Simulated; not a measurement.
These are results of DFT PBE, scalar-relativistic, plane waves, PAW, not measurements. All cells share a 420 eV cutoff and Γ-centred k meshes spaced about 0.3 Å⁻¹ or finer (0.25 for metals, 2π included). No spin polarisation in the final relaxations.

All energies are static (0 K, no zero-point motion). All come from trial cells, and lower structures may exist.

Question: These unrelaxed guesses for Sc3PIr4 are each relaxed within their symmetry. Order them by the energy at which they end, lowest first.
A.

```cif
data_structure
_symmetry_space_group_name_H-M 'I4/mmm'
_symmetry_Int_Tables_number 139
_cell_length_a 6.1819
_cell_length_b 6.1819
_cell_length_c 6.9383
_cell_angle_alpha 90.000
_cell_angle_beta 90.000
_cell_angle_gamma 90.000
_cell_volume 265.15
loop_
_atom_site_label
_atom_site_type_symbol
_atom_site_symmetry_multiplicity
_atom_site_Wyckoff_symbol
_atom_site_fract_x
_atom_site_fract_y
_atom_site_fract_z
_atom_site_occupancy
Sc1 Sc 4 d 0.00000 0.50000 0.25000 1
Sc2 Sc 2 b 0.00000 0.00000 0.50000 1
P1 P 2 a 0.00000 0.00000 0.00000 1
Ir1 Ir 8 h 0.21105 0.21105 0.00000 1
```

B.

```cif
data_structure
_symmetry_space_group_name_H-M 'P4/mmm'
_symmetry_Int_Tables_number 123
_cell_length_a 3.4586
_cell_length_b 3.4586
_cell_length_c 12.8327
_cell_angle_alpha 90.000
_cell_angle_beta 90.000
_cell_angle_gamma 90.000
_cell_volume 153.51
loop_
_atom_site_label
_atom_site_type_symbol
_atom_site_symmetry_multiplicity
_atom_site_Wyckoff_symbol
_atom_site_fract_x
_atom_site_fract_y
_atom_site_fract_z
_atom_site_occupancy
Sc1 Sc 2 g 0.00000 0.00000 0.24937 1
Sc2 Sc 1 b 0.00000 0.00000 0.50000 1
P1 P 1 a 0.00000 0.00000 0.00000 1
Ir1 Ir 2 h 0.50000 0.50000 0.11783 1
Ir2 Ir 2 h 0.50000 0.50000 0.37379 1
```

C.

```cif
data_structure
_symmetry_space_group_name_H-M 'I-43m'
_symmetry_Int_Tables_number 217
_cell_length_a 6.6069
_cell_length_b 6.6069
_cell_length_c 6.6069
_cell_angle_alpha 90.000
_cell_angle_beta 90.000
_cell_angle_gamma 90.000
_cell_volume 288.40
loop_
_atom_site_label
_atom_site_type_symbol
_atom_site_symmetry_multiplicity
_atom_site_Wyckoff_symbol
_atom_site_fract_x
_atom_site_fract_y
_atom_site_fract_z
_atom_site_occupancy
Sc1 Sc 6 b 0.50000 0.00000 0.00000 1
P1 P 2 a 0.00000 0.00000 0.00000 1
Ir1 Ir 8 c 0.33573 0.33573 0.33573 1
```

Answer: B (ends in P4/mmm, 0 meV/atom), C (ends in I-43m, 26 meV/atom), A (ends in I4/mmm, 146 meV/atom).

These runs have no spin–orbit coupling, which can matter for Ir. With atoms moved at random, P4/mmm (by 42 meV/atom) fell into a lower structure. Without a clear test, and held by symmetry: I-43m and I4/mmm. Some structure types and database cells were kept out of the candidates from the start, so a known form may be missing.

Run times: 6 of the runs behind this (PBE cell relaxation; inputs of 8 atoms) needed 87 s to 5.9 min of wall time each (median 3.4 min), on one thread of Intel Xeon at 2.5 GHz (Skylake/Cascade Lake). Launch command: `dft run input.yaml --threads 1 --pin off --max-ram 2560MiB --backend cpu --events-out ev --progress --plain --runs-dir out`. The hosts were shared, and the program was a development build.
